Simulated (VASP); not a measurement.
Here is a VASP 6.6.1 calculation.

INCAR

```
  ALGO = Normal
  EDIFF = 1E-6
  ENCUT = 520
  GGA = PE
  ISIF = 2
  ISMEAR = 0
  ISPIN = 2
  LASPH = T
  LCHARG = F
  LMAXMIX = 4
  LORBIT = 11
  LREAL = F
  LWAVE = F
  MAGMOM = 3 0
  NBANDS = 20
  NELM = 150
  PREC = Accurate
  SIGMA = 0.1
```

Contents of KPOINTS:

```
k-points
0
Gamma
  8 8 6
```

Contents of POSCAR:

```
CrN
1.0
    2.5075994476      0.0000000000      0.0000000000
    0.0000000000      2.5075994476      0.0000000000
    0.0000000000      0.0000000000      2.5087891474
Cr N
1 1
Direct
    0.5000000000      0.5000000000      0.5000000000
    0.0000000000      0.0000000000      0.0000000000
```

Potentials or basis: VASP PAW PBE potentials, release 64 (Cr_pv, N).

The run is started by

```bash
$ cat potpaw_PBE.64/Cr_pv/POTCAR potpaw_PBE.64/N/POTCAR > POTCAR
$ mpirun -np 1 vasp_std > vasp.out
```

Estimate the site moments.

Cr +0.98; N -0.13 μB.

Predict the band gap on the k mesh.

none (metal or under the smearing width).

Predict the net moment.

0.86 μB per cell.

Estimate the pressure.

0.3 GPa.

Caveat: the k mesh is coarse (spacing up to 0.42 Å⁻¹), so the values aren't converged; a cell with one magnetic atom can't hold antiferromagnetic order, which such compounds often take.

Run time: the PBE single point behind this (2 atoms in its input) took 21 s on one MPI rank of AMD EPYC 9R45 (Zen 5). The host was shared, so the time is rough.
